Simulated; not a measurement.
An input:

```yaml
crystal:
  lattice:
    - [-2.4739148403, 2.4750329664, 1.3712526872]
    - [2.4750329664, -2.4739148403, 1.3712526872]
    - [2.4765791697, 2.4765791697, -1.3692048373]
  atoms:
    - { symbol: Si, position: [0.9999999129, 8.71e-08, 0.0] }
    - { symbol: Si, position: [0.7500000871, 0.2499999129, 0.5] }
hamiltonian:
  xc: rpbe
  pseudopotentials:
    kind: paw
    paw:
      Si: "pseudopotentials/Si.paw"
basis:
  ecutwfc: 420
  fft_grid_basis: typed
kpoints:
  mp_grid: { grid: [15, 15, 10], shift: [0, 0, 0] }
magnetization:
  spin_polarized: false
scf:
  occupations: { method: fermi_dirac, width: 0.1 }
  lower_state_search: "off"
output:
  stress: true
```

and its output:

```
Engine: dft, aarch64-unknown-linux-gnu
Pseudopotentials: kind: paw
Pseudopotential: Si, paw, valence charge 4, recommended cutoff 420 eV (normal) 
Functional definition: RPBE
  parameter kappa = 0.804
  parameter beta = 0.06672455060314922
  exchange = rpbe_x(kappa = kappa, mu = beta*pi^2/3)
  correlation = pbe_c(beta = beta)
Crystal: 2 atoms, lattice volume = 33.621 Å³
Basis set: ecut = 420 eV, 681 PW (Γ)
Bands: 8, of which v1, the nominal top of the filled ones, is band 4 counted from 1 (3 counted from 0)
Symmetry: 4 space group operations
Space group: C2/c (ITA 15), of the structure as read, at distance tolerance 3.2e-5 Å
k-points: 608 of 2250
Non-local potential: Si, projectors of the file, l = 0: 2, l = 1: 2, l = 2: 2
PAW form: soft (Blöchl's): semilocal exchange-correlation on the pseudo side does not see the compensation charge
PAW frozen core: Si, regenerated for the run's functional, and the local potential with it (the file was generated under x = pbe(κ = 0.804, μ = 0.2195149727645171), c = pbe(β = 0.06672455060314922))
PAW one-centre angular grid: Si, 110 points (default); XC on 64 Gauss nodes
Initial density: superposition of atomic densities (neutral atoms: chi_scale 0, normalization atom), corrected by the library's trained network
Initial wavefunctions: pseudopotential atomic-orbital guess
Functional: x = rpbe, c = pbe(β = 0.06672455060314922)
SCF iter   1: F=—  HF=-1277.116502 eV  |F-HF|=—  |Δ(HF+E_count)|=         —  Δρ=2.78e-3  dr2=2.37e-3  ethr=1.77e-3  ⟨swp⟩=5.2  Hψ=39090  notcnv=0
SCF iter   2: F=—  HF=-1277.116255 eV  |F-HF|=—  |Δ(HF+E_count)|=   2.47e-4  Δρ=1.71e-3  dr2=9.47e-4  ethr=2.96e-5  ⟨swp⟩=1.4  Hψ=10165  notcnv=0
SCF iter   3: F=—  HF=-1277.116051 eV  |F-HF|=—  |Δ(HF+E_count)|=   2.05e-4  Δρ=1.01e-4  dr2=1.95e-6  ethr=1.18e-5  ⟨swp⟩=2.0  Hψ=7313  notcnv=0
SCF iter   4: F=—  HF=-1277.116051 eV  |F-HF|=—  |Δ(HF+E_count)|=   4.28e-7  Δρ=1.65e-5  dr2=3.52e-8  ethr=2.44e-8  ⟨swp⟩=2.4  Hψ=7365  notcnv=0
iter 5 did not close the SCF: its close was put off for the readings that it lacked (scf_convergence_deferred on its scf_iter line)
SCF iter   5: F=-1277.116051 eV  HF=-1277.116051 eV  |F-HF|=3.03e-9  |Δ(HF+E_count)|=   7.51e-8  Δρ=4.23e-6  dr2=6.96e-9  ethr=4.40e-10  ⟨swp⟩=2.0  Hψ=7337  notcnv=0
SCF iter   6: F=-1277.116051 eV  HF=-1277.116051 eV  |F-HF|=4.02e-10  |Δ(HF+E_count)|=   1.49e-9  Δρ=1.42e-6  dr2=8.42e-10  ethr=8.71e-11  ⟨swp⟩=1.8  Hψ=15303  notcnv=0
SCF 1 converged in 6 iterations: F = -1277.116051 eV  dr2 = 8.42e-10
SCF converged after 6 iterations
Free energy (F): -1277.116051 eV
Harris-Foulkes:  -1277.116051 eV  (|F-HF|=4.02e-10)
Internal energy: -1277.092559 eV  (E = F + TS)
E sigma→0 (E₀):  -1277.104305 eV
Entropy (-TS):   -0.023492 eV (-11.746 meV/atom)
Fermi energy:    8.510410 eV
--- Per-component energies (eV) ---
  E_band       = 27.174613
  E_kinetic    = 78.022939
  E_local      = -9.602771  (includes V_loc(G=0)·N_el)
  E_nonlocal   = 49.166369
  E_hartree    = 2.864280
  E_xc         = -110.037156
  E_vxc        = -92.675651  (∫ρ·V_xc dr)
  E_paw        = -1030.405846  (= ΣΔE_a)
  E_vpaw       = -3.464864  (= ΣTr[D̂ρ^β])
  E_aug_tail   = 0.000013  (compensation charges beyond the density's cutoff)
  E_ewald      = -257.052421
  E_core_change = -0.047966  (= ΣΔE_core)
  E_smearing   = -0.023492  (= −TS)
  E_closure    = 0.000000  (closes the sum)
  Σ components = -1277.116051   (vs F -1277.116051, Δ=0.00e0)
--- Stress (GPa, compression-positive) ---
       -7.022896      -0.236412       0.024278
       -0.236412      -7.022896       0.024278
        0.024278       0.024278      -6.184669
  P = ⅓ Tr σ = -6.7435 GPa (-67.435 kbar)
```

The RPBE equation of state behind this (2 atoms in its input) needed 7.7 s on 2 threads of Arm Neoverse N1. The host was shared, and the program was a development build.
